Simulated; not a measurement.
The elements of this relaxed trial crystal are hidden behind letters.

```
lattice vectors (Å)
   4.3481    2.5104    7.4396
  -4.3481    2.5104    7.4396
   0.0000   -5.0208    7.4396
fractional positions
X 0.6220 0.1153 0.1153
X 0.3794 0.8841 0.3794
X 0.1153 0.1153 0.6220
X 0.6166 0.6166 0.6166
X 0.8841 0.3794 0.3794
X 0.1153 0.6220 0.1153
X 0.3794 0.3794 0.8841
X 0.1159 0.6206 0.6206
X 0.8847 0.8847 0.3780
X 0.3834 0.3834 0.3834
X 0.6206 0.1159 0.6206
X 0.8847 0.3780 0.8847
X 0.6206 0.6206 0.1159
X 0.3780 0.8847 0.8847
Z 0.9019 0.9019 0.9019
Z 0.0981 0.0981 0.0981
```

The calculation used DFT PBE, scalar-relativistic, plane waves, PAW. The final run on the 16-atom cell used 420 eV, a Γ-centred 6×6×6 mesh, 0.10 eV smearing and no spin polarisation.

```
Space group                               : R-3m (No. 166)
Conventional cell                         : a = 8.696 Å, c = 22.319 Å
Volume per atom                           : 30.45 Å³
Density                                   : 6.03 g/cm³
Energy over the elements                  : +0.05 eV/atom
Gap on the 6×6×6 mesh of the 16-atom cell : 0 eV (a metal)
```

Energies are uncorrected and count from the elements' standard states at the same level.

Problem. X is a p-block element of period 5 and Z is a p-block element of period 3. Which elements are they?

Solution. X = Sb, Z = S, so the formula is Sb7S. Density times volume gives a mean mass of 6.03 × 30.45/1.6605 = 110.6 u per atom, and this set has 110.5 u. Sb on a site of symmetry m has 1 S at 2.71 Å, 2 Sb at 2.96 Å and 3 Sb at 3.31–3.37 Å; around Sb on a second site of symmetry m lie 3 Sb at 2.96 Å, 2 Sb at 3.31 Å and 1 S at 3.59 Å; around S lie 3 Sb at 2.71 Å and 3 Sb at 3.59 Å; 1 more site not described. Other sets within the hints have nearly the same mass, so mass alone doesn't settle it; this one was computed.

These runs have no spin–orbit coupling, which can matter for Sb. A structure relaxed within its symmetry needn't be a true minimum.

Of two of the runs behind this (PBE cell relaxation; inputs of 16 atoms), the shorter needed 5.5 min of wall time and the longer 29 min, on one thread of Intel Xeon at 2.5 GHz (Skylake/Cascade Lake). Launch command: `dft run input.yaml --threads 1 --pin off --max-ram 2560MiB --backend cpu --events-out ev --progress --plain --runs-dir out`. The hosts were shared, so the times are rough. The program was a development build.
